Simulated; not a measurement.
**HgS: computed DOS**

Space group P6_3/mmc (No. 194). a = 3.780 Å, b = 3.780 Å, c = 6.525 Å, α = 90.00°, β = 90.00°, γ = 120.00°
```csv
atom,site,symmetry,x,y,z
Hg,2a,-3m.,0.0000,0.0000,0.0000
S,2c,-6m2,0.3333,0.6667,0.2500
```

The runs use the primitive cell with vectors (3.780, 0.000, 0.000), (-1.890, 3.273, 0.000), (0.000, 0.000, 6.525) Å, to which the k mesh refers.

Symmetry: P6_3/mmc, No. 194, hexagonal system. Conventional cell: a = 3.780 Å, b = 3.780 Å, c = 6.525 Å, α = 90.00°, β = 90.00°, γ = 120.00°. Hg (site symmetry -3m) is surrounded by 6 S at 2.72 Å. Around S (site symmetry -6m2) lie 6 Hg at 2.72 Å.

The cell was built from the NiAs type and relaxed in the same program, and has space group P6_3/mmc; it needn't be a known or the stable phase.

No spin–orbit coupling, which matters for the heavy atoms here.

Level of theory: DFT, LDA, all-electron LAPW, scalar-relativistic.

Numerical set-up: a Γ-centred 11×11×6 k mesh, Fermi–Dirac smearing of 0.03 eV, basis error target 1 meV/atom, no spin polarisation.

Question: Where is the centre of the filled Hg 5d states between -14 eV and the top of the filled states?

Answer: -6.36 eV from the Fermi level.

Question: Tabulate the density of states.

Answer: States per eV and cell, averaged over 0.6 eV, from -5.8 to 3.6 eV, with energies (bin centres) from the Fermi level; empty bins are left out. The partial columns, the largest 4 alone, are projections on Löwdin-orthogonalised atomic shells (those that the program's projection atoms carry: the occupied ones and, for some elements, an empty d or f shell; other empty shells have no column), summed over atoms of an element. Weights on diffuse s and p shells depend on that basis and aren't pure angular character.
```
E (eV)  total  S 3p  Hg 5d  Hg 6s  S 3s
  -5.6   1.41  0.08   1.21   0.06  0.06
  -5.0   2.87  0.96   1.10   0.68  0.11
  -4.4   2.78  1.19   0.74   0.61  0.21
  -3.8   1.01  0.55   0.15   0.19  0.11
  -3.2   1.72  1.34   0.19   0.07  0.04
  -2.6   1.70  1.37   0.19   0.04  0.03
  -2.0   2.57  2.05   0.26   0.13  0.03
  -1.4   3.24  2.58   0.34   0.18  0.03
  -0.8   2.85  2.26   0.34   0.14  0.01
  -0.2   1.29  1.01   0.15   0.09  0.01
   0.4   0.55  0.24   0.02   0.23  0.01
   1.0   1.25  0.53   0.04   0.53  0.02
   1.6   1.27  0.52   0.02   0.55  0.04
   2.2   1.32  0.57   0.02   0.55  0.04
   2.8   1.54  0.65   0.02   0.65  0.04
   3.4   0.61  0.20   0.00   0.21  0.01
```

The run behind this (4 atoms in its input) took 50 s of wall time on one thread of Intel Xeon 6975P-C (Granite Rapids), with a peak memory of 0.68 GiB. Command: `dft run input.yaml --threads 1 --pin off --max-ram 3072MiB --backend cpu --events-out ev --progress --plain --runs-dir out`. The host was shared with other jobs. The program was a development build.
